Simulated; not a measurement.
# AlAg2: from a trial structure to a relaxed crystal

Computed with DFT PBE, scalar-relativistic, plane waves, PAW. Cutoff 420 eV, Γ-centred k mesh, Gaussian smearing, no spin polarisation in the final step.

The start puts AlAg2 on the sites of a reported TbCd2 cell (P6/mmm, No. 191), with Al in place of Tb, Ag in place of Cd, at a guessed volume.

```
Al Ag
1.0
     4.27247    0.00000    0.00000
    -2.13624    3.70007    0.00000
     0.00000    0.00000    3.00511
Al Ag
1 2
Direct
  0.00000 0.00000 0.00000
  0.33333 0.66667 0.50000
  0.66667 0.33333 0.50000
```

Cell and atoms relax at zero pressure; the relaxation can't lower the symmetry of the start. After a coarse first stage the cell is made exact in the group found at 0.06 Å.

Formation energies are uncorrected and refer to the elements' standard structures at the same level.

(1) What does it relax into?

(2) What are its volume, energy, density and gap?

Results:

(1) It keeps P6/mmm (No. 191). Conventional cell: a = 4.689 Å, c = 2.774 Å. Al is coordinated by 2 Al at 2.77 Å and 12 Ag at 3.04 Å; around Ag lie 5 Ag at 2.71–2.77 Å and 6 Al at 3.04 Å.

```
Al Ag
1.0
     4.68933    0.00000    0.00000
    -2.34466    4.06108    0.00000
     0.00000    0.00000    2.77389
Al Ag
1 2
Direct
  0.00000 0.00000 0.00000
  0.33333 0.66667 0.50000
  0.66667 0.33333 0.50000
```

(2) The volume per atom is 17.61 Å³. The density is 7.63 g/cm³, the energy over the elements is 0.06 eV/atom and the gap on the 12×12×16 mesh is 0 eV (a metal).

The final run used a 12×12×16 mesh on its 3-atom cell and 0.10 eV smearing. For metals, differences of a few meV/atom aren't resolved. A structure relaxed within its symmetry needn't be a true minimum. The steps took roughly 60 core-seconds in all.

Cost: 3 runs of about 1 core-minutes in all, on Arm Neoverse V1 (shared hosts).